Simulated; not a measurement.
Method: DFT PBE, scalar-relativistic, plane waves, PAW. Settings: cutoff 420 eV, Γ-centred meshes spaced at most about 0.3 Å⁻¹ (2π included), Gaussian smearing. No spin polarisation.

These are static total energies at zero pressure.

Compare these two cells of Rb3NbS3, each relaxed at this level.

A.

```yaml
crystal:
  lattice:
    - [11.53006, 0.00000, 0.00000]
    - [-5.76503, 9.98532, 0.00000]
    - [0.00000, 0.00000, 6.33203]
  atoms:
    - { symbol: Rb, position: [0.22968, 0.00000, 0.00000] }
    - { symbol: Rb, position: [0.00000, 0.22968, 0.00000] }
    - { symbol: Rb, position: [0.77032, 0.77032, 0.00000] }
    - { symbol: Nb, position: [0.00000, 0.00000, 0.50000] }
    - { symbol: S, position: [0.19787, 0.00000, 0.50000] }
    - { symbol: S, position: [0.00000, 0.19787, 0.50000] }
    - { symbol: S, position: [0.80213, 0.80213, 0.50000] }
```

B.

```yaml
crystal:
  lattice:
    - [5.62157, 3.24562, 2.26245]
    - [-5.62157, 3.24562, 2.26245]
    - [0.00000, -6.49123, 2.26245]
  atoms:
    - { symbol: Rb, position: [0.53235, 0.53235, 0.13087] }
    - { symbol: Rb, position: [0.53235, 0.13087, 0.53235] }
    - { symbol: Rb, position: [0.13087, 0.53235, 0.53235] }
    - { symbol: Nb, position: [0.89531, 0.89531, 0.89531] }
    - { symbol: S, position: [0.66851, 0.02005, 0.02005] }
    - { symbol: S, position: [0.02005, 0.02005, 0.66851] }
    - { symbol: S, position: [0.02005, 0.66851, 0.02005] }
```

Task: Which would you expect to be lower, and how large is the difference?

Result: B is lower, by 192 meV/atom. A has space group P-62m (No. 189), 104.1 Å³/atom and a gap of 0.97 eV on its mesh; B has space group R3m (No. 160), 35.4 Å³/atom and a gap of 0.95 eV. Counting S atoms around Nb and Rb (those within 1.25 times the shortest such distance or 1.15 times the sum of covalent radii), A has Rb 2, Nb 3 and B has Rb 6, Nb 3. In A, around Rb lie 2 S at 3.19 Å and 2 Nb at 4.13 Å; Nb is surrounded by 3 S at 2.28 Å and 6 Rb at 4.13 Å; S has 1 Nb at 2.28 Å and 2 Rb at 3.19 Å. In B, around Rb lie 4 S at 3.38–3.58 Å, 2 S at 3.84 Å, 2 Nb at 4.04–4.26 Å and 4 Rb at 4.11 Å; around Nb lie 3 S at 2.28 Å and 6 Rb at 4.04–4.26 Å; S has 1 Nb at 2.28 Å, 4 Rb at 3.38–3.58 Å and 2 Rb at 3.84 Å. Both come from invented guesses.

Weakly bound directions are ill-defined at this level, which has no dispersion term (P-62m), and this can change margins and order among such cells. Kohn–Sham gaps at this level usually fall short of measured ones. Cells relaxed within their symmetry can be saddle points.
